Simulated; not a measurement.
Crystal: TaTe.

```
Ta Te
1.0
     3.61695    0.00000    0.00000
     0.00000    3.61695    0.00000
     0.00000    0.00000    3.61695
Ta Te
1 1
Direct
  0.00000 0.00000 0.00000
  0.50000 0.50000 0.50000
```

The cell was built by a generator and needn't be a form met in nature.

Below is the output of the program for this cell. Logs are shortened: lines on timing, memory, paths and dates and some standing lists are left out, and cuts for length are marked.

```text
Warning: RAYON_NUM_THREADS=2 ignored (pool sized by the plan → 2); use --threads N
scf.n_extra_bands = 6 over 15 filled bands (N_el = 29.0): the run solves 21 bands
Engine: dft, x86_64-unknown-linux-gnu
Pseudopotentials: kind: paw
Pseudopotential: Ta, paw, valence charge 13, recommended cutoff 420 eV (normal), Ta.paw
Pseudopotential: Te, paw, valence charge 16, recommended cutoff 420 eV (normal), Te.paw
Functional definition: BLYP
  parameter beta = 0.0042
  parameter a = 0.04918
  parameter b = 0.132
  parameter c = 0.2533
  parameter d = 0.349
  exchange = b88_x(beta = beta)
  correlation = lyp_c(a = a, b = b, c = c, d = d)
Crystal: 2 atoms, lattice volume = 47.318 Å³
Basis set: ecut = 420 eV, 925 PW (Γ), exchange–correlation on 50×50×50 points (8 copies of the dense FFT grid, shifted against one another)
Bands: 21, of which v1, the nominal top of the filled ones, is band 15 counted from 1 (14 counted from 0)
Symmetry: 48 space group operations
Space group: Pm-3m (ITA 221), of the structure as read, at distance tolerance 3.6e-5 Å
k-points: 20 of 343
Non-local potential: Ta, projectors of the file, l = 0: 3, l = 1: 2, l = 2: 2, l = 3: 1
Non-local potential: Te, projectors of the file, l = 0: 2, l = 1: 2, l = 2: 2, l = 3: 2
PAW form: soft (Blöchl's): semilocal exchange-correlation on the pseudo side does not see the compensation charge
PAW frozen core: Ta, regenerated for the run's functional, and the local potential with it (the file was generated under x = pbe(κ = 0.804, μ = 0.2195149727645171), c = pbe(β = 0.06672455060314922))
PAW frozen core: Te, regenerated for the run's functional, and the local potential with it (the file was generated under x = pbe(κ = 0.804, μ = 0.2195149727645171), c = pbe(β = 0.06672455060314922))
PAW one-centre angular grid: Ta, 590 points (default); XC on 64 Gauss nodes
PAW one-centre angular grid: Te, 590 points (default); XC on 64 Gauss nodes
Initial density: superposition of atomic densities (neutral atoms: chi_scale 0, normalization atom), corrected by the library's trained network
Initial wavefunctions: pseudopotential atomic-orbital guess
Functional: x = b88, c = lyp
SCF iter   1: F=—  HF=-16952.210227 eV  |F-HF|=—  |Δ(HF+E_count)|=         —  Δρ=8.98e-3  dr2=4.07e-2  ethr=1.77e-3  ⟨swp⟩=6.0  Hψ=2181  notcnv=0
preconditioner: auto → Kerker (q_TF=auto, 2.515 Å⁻¹)  [metal: Δε(μ)=0.028 eV  Ē_g=8.234 eV  σ=0.050 eV  W_gap=0.14  n_scr=18 (ndim 8)  ℏωp=17.9 eV  f_vac=0.000  D(μ)=2.98/eV (n_scr^D=26)]
SCF iter   2: F=—  HF=-16952.203743 eV  |F-HF|=—  |Δ(HF+E_count)|=   6.48e-3  Δρ=5.65e-3  dr2=1.60e-2  ethr=1.40e-4  ⟨swp⟩=1.7  Hψ=604  notcnv=0  defer=2
SCF iter   3: F=—  HF=-16952.200416 eV  |F-HF|=—  |Δ(HF+E_count)|=   3.33e-3  Δρ=8.68e-4  dr2=4.06e-4  ethr=5.51e-5  ⟨swp⟩=2.0  Hψ=615  notcnv=0  defer=3
SCF iter   4: F=—  HF=-16952.200382 eV  |F-HF|=—  |Δ(HF+E_count)|=   3.39e-5  Δρ=2.27e-4  dr2=1.37e-5  ethr=1.40e-6  ⟨swp⟩=2.1  Hψ=649  notcnv=0  defer=3
SCF iter   5: F=—  HF=-16952.200399 eV  |F-HF|=—  |Δ(HF+E_count)|=   1.77e-5  Δρ=8.54e-5  dr2=2.26e-6  ethr=4.72e-8  ⟨swp⟩=2.5  Hψ=692  notcnv=0  defer=3
SCF iter   6: F=-16952.200401 eV  HF=-16952.200401 eV  |F-HF|=6.21e-8  |Δ(HF+E_count)|=   1.13e-6  Δρ=1.53e-5  dr2=8.03e-8  ethr=3.45e-10  ⟨swp⟩=6.8  Hψ=2051  notcnv=0
SCF 1 converged in 6 iterations: F = -16952.200401 eV  dr2 = 8.03e-8
  greatest PAW one-centre occupation: 1.000 electrons in one spin orbital (limit 2), on the Ta atom at site 0 (counted from 0), in its partial waves of l = 0
NSCF: frozen V_eff on 86 k-points
SCF converged after 6 iterations
Free energy (F): -16952.200401 eV
Harris-Foulkes:  -16952.200401 eV  (|F-HF|=6.21e-8)
Internal energy: -16952.176932 eV  (E = F + TS)
E sigma→0 (E₀):  -16952.188666 eV
Entropy (-TS):   -0.023469 eV (-11.734 meV/atom)
Fermi energy:    15.303912 eV
--- Per-component energies (eV) ---
  E_band       = -335.894571
  E_kinetic    = 544.260807
  E_local      = -1592.862810  (includes V_loc(G=0)·N_el)
  E_nonlocal   = -298.840695
  E_hartree    = 900.257786
  E_xc         = -335.416694
  E_vxc        = -298.885699  (∫ρ·V_xc dr)
  E_paw        = -13105.369122  (= ΣΔE_a)
  E_vpaw       = -490.086078  (= ΣTr[D̂ρ^β])
  E_aug_tail   = -0.000041  (compensation charges beyond the density's cutoff)
  E_ewald      = -3064.413258
  E_core_change = 0.207095  (= ΣΔE_core)
  E_smearing   = -0.023469  (= −TS)
  E_closure    = 0.000000  (closes the sum)
  Σ components = -16952.200401   (vs F -16952.200401, Δ=0.00e0)
--- Forces (eV/Å), atoms counted from 1 ---
  atom   1  Ta    -0.00000000     0.00000000     0.00000000
  atom   2  Te     0.00000000     0.00000000     0.00000000
  max |Σ_I F_I| component: 1.71e-29 eV/Å
--- Stress (GPa, compression-positive) ---
       -9.812973      -0.000000       0.000000
       -0.000000      -9.812973       0.000000
        0.000000       0.000000      -9.812973
  P = ⅓ Tr σ = -9.8130 GPa (-98.130 kbar)
--- Band table (eV; the first three rows and the last of 20) ---
  k-point 0: bands = ["-53.6305", "-22.3774", "-22.3774", "-22.3645", "-22.3645", "-22.3645", "-20.0529", "-20.0529", "-20.0529", "1.5002", "13.1118", "13.1118", "13.6851", "13.6851", "13.6851", "15.7252", "16.2636", "16.2636", "16.2636", "23.3306", "23.3306"]
  k-point 1: bands = ["-53.6302", "-22.3773", "-22.3748", "-22.3657", "-22.3657", "-22.3644", "-20.0669", "-20.0508", "-20.0508", "1.6937", "11.4951", "13.2115", "13.4137", "13.4137", "14.1599", "16.2930", "16.7040", "16.7040", "17.1350", "22.5142", "23.9159"]
  k-point 2: bands = ["-53.6294", "-22.3771", "-22.3688", "-22.3686", "-22.3686", "-22.3642", "-20.0982", "-20.0463", "-20.0463", "2.2063", "9.4218", "12.9511", "12.9511", "13.4584", "15.3091", "16.3608", "17.7047", "17.7047", "18.6402", "21.1993", "23.7235"]
  k-point 19: bands = ["-53.6254", "-22.3766", "-22.3766", "-22.3755", "-22.3563", "-22.3563", "-20.1017", "-20.0998", "-20.0998", "4.3189", "9.7579", "9.7579", "10.0484", "15.5545", "16.1694", "16.1694", "18.1288", "18.1288", "18.8647", "19.6463", "19.6463"]
```

Task: What input gives this log?

Result: Band structure with BLYP, no spin polarisation. The files as run (others can give the same):

input.yaml
```yaml
crystal:
  lattice:
    - [3.61694559, 0.0, 0.0]
    - [0.0, 3.61694559, 0.0]
    - [0.0, 0.0, 3.61694559]
  atoms:
    - { symbol: Ta, position: [0.0, 0.0, 0.0] }
    - { symbol: Te, position: [0.5, 0.5, 0.5] }
hamiltonian:
  xc: blyp
  pseudopotentials: { kind: paw }
kpoints:
  mp_grid: { grid: [7, 7, 7] }
  band_path:
    path:
      - [[0.0, 0.0, 0.0], [0.0, 0.5, 0.0], [0.5, 0.5, 0.0], [0.0, 0.0, 0.0], [0.5, 0.5, 0.5], [0.0, 0.5, 0.0]]
      - [[0.5, 0.5, 0.0], [0.5, 0.5, 0.5]]
    npoints: 14
scf:
  occupations: { method: fermi_dirac, width: 0.05 }
  n_extra_bands: 6
output:
  forces: true
  stress: true
  eigenvalues: true
  fatbands: false
```

Potentials or basis: built-in PAW.
Launch:
```console
$ dft run input.yaml --threads 2 --pin off --max-ram 5632MiB --backend cpu --events-out ev --progress --plain --runs-dir out
```

Caveat: spin-orbit coupling is left out, which moves the levels of the heavy elements; the PAW data sets come from PBE, with cores solved anew for the run's functional, which leaves a small shift of forces and pressure.

Cost: the BLYP band structure behind this (2 atoms in its input) took 2.7 s of wall time on 2 threads of Intel Xeon at 2.7 GHz, with a peak memory of 0.34 GiB. The host was shared, and the program was a development build.
